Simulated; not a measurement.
All numbers below come from an electronic-structure code, DFT PBE, scalar-relativistic, plane waves, PAW. Settings: cutoff 420 eV, Γ-centred meshes spaced at most about 0.3 Å⁻¹, and about 0.25 Å⁻¹ or finer for metals (2π included), Gaussian smearing. No spin polarisation.

Temperature and zero-point effects are left out.

Two forms of LiSe3 were relaxed alike.

A.

Space group P-6m2 (No. 187). a = 3.964 Å, b = 3.964 Å, c = 7.468 Å, α = 90.00°, β = 90.00°, γ = 120.00°
| atom | site | symmetry | x | y | z |
| --- | --- | --- | --- | --- | --- |
| Li | 1b | -6m2 | 0.0000 | 0.0000 | 0.5000 |
| Se | 2i | 3m. | 0.6667 | 0.3333 | 0.6742 |
| Se | 1e | -6m2 | 0.6667 | 0.3333 | 0.0000 |

B.

Space group R-3m:H (No. 166). a = 4.959 Å, b = 4.959 Å, c = 13.470 Å, α = 90.00°, β = 90.00°, γ = 120.00°
```
atom  site  symmetry       x       y       z
  Li    3a       -3m  0.0000  0.0000  0.0000
  Se    6c        3m  0.0000  0.0000  0.8128
  Se    3b       -3m  0.6667  0.3333  0.8333
```

Question: Which is lower in energy, and by how much?

Answer: A is lower, by 94 meV/atom. A has space group P-6m2 (No. 187), 25.4 Å³/atom and no gap on its mesh; B has space group R-3m (No. 166), 23.9 Å³/atom and no gap. Counting Se atoms around Li (those within 1.25 times the shortest such distance or 1.15 times the sum of covalent radii, 1.27 where that leaves under three), A has Li 6 and B has Li 2. A holds Se–Se chains (shortest 2.43 Å); in B the shortest Se–Se distance is 2.88 Å, near bonding range too. The lower one is the more open, so pressure narrows the difference. Both come from invented guesses. The lowest form computed isn't among them: it has space group R-3m (No. 166), 28.1 Å³/atom and lies 70 meV/atom below the best shown.

In P-6m2, R-3m an odd number of electrons in the primitive cell allows no gap without spin; a larger cell or a magnetic state could open one. Cells relaxed within their symmetry can be saddle points. Some candidate types were left out of the draw beforehand, so a known form may be missing.
